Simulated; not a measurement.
Method: DFT PBE, scalar-relativistic, plane waves, PAW. All cells share a 420 eV cutoff and Γ-centred k meshes spaced about 0.3 Å⁻¹ or finer (0.25 for metals, 2π included). Collinear spin where magnetic atoms keep a moment.

Temperature and zero-point effects are left out.

Compare these two cells of Mg3TiCu4, each relaxed at this level.

A. (ferromagnetic moments up to 0.6 μB)

Space group P-6m2 (No. 187). a = 4.148 Å, b = 4.148 Å, c = 9.531 Å, α = 90.00°, β = 90.00°, γ = 120.00°
```json
{"atom": "Mg", "site": "1f", "symmetry": "-6m2", "x": "0.6667", "y": "0.3333", "z": "0.5000"}
{"atom": "Mg", "site": "2h", "symmetry": "3m.", "x": "0.3333", "y": "0.6667", "z": "0.2415"}
{"atom": "Ti", "site": "1e", "symmetry": "-6m2", "x": "0.6667", "y": "0.3333", "z": "0.0000"}
{"atom": "Cu", "site": "2g", "symmetry": "3m.", "x": "0.0000", "y": "0.0000", "z": "0.1237"}
{"atom": "Cu", "site": "2g", "symmetry": "3m.", "x": "0.0000", "y": "0.0000", "z": "0.6256"}
```

B. (no moments)

Space group P4/mmm (No. 123). a = 6.339 Å, b = 6.339 Å, c = 3.086 Å, α = 90.00°, β = 90.00°, γ = 90.00°
```tsv
atom	site	symmetry	x	y	z
Mg	1b	4/mmm	0.0000	0.0000	0.5000
Mg	2e	mmm.	0.5000	0.0000	0.5000
Ti	1d	4/mmm	0.5000	0.5000	0.5000
Cu	4j	m.2m	0.7359	0.7359	0.0000
```

Question: Which would you expect to be lower, and how large is the difference?

Answer: B is lower, by 229 meV/atom. A has space group P-6m2 (No. 187), 17.8 Å³/atom and no gap on its mesh; B has space group P4/mmm (No. 123), 15.5 Å³/atom and no gap. Counting all near atoms (those within 1.25 times the shortest distance at each site; a plus sign parts nearer from farther groups; a slash parts the counts of unlike sites), A has Mg 6, Ti 6+6, Cu 2+6 and B has Mg 14/8+6, Ti 8+6, Cu 12. Their magnetic states differ too. The denser one is the lower, and pressure would at first widen the difference. Both come from trial cells of a structure search.

The magnetic state reached may not be the lowest. Trial moments fell under 0.15 μB along the way in P4/mmm; another start might hold them. With atoms moved at random, B came back. A had no clear such test and can be a saddle point. Some candidate types were left out of the draw beforehand, so a known form may be missing.

Wall times, where recorded: PBE single point (8 atoms), 63 s on one thread; PBE cell relaxation (2 runs, 8 atoms), 6.6 to 16 min each on one thread; PBE phonon run, 14 min on 3 threads. They ran on Arm Neoverse V1. Launch command of the longest: `dft run input.yaml --threads 1 --pin off --max-ram 2560MiB --backend cpu --events-out ev --progress --plain --runs-dir out`. This isn't a like-for-like benchmark. The hosts were shared with other jobs. The program was a development build.
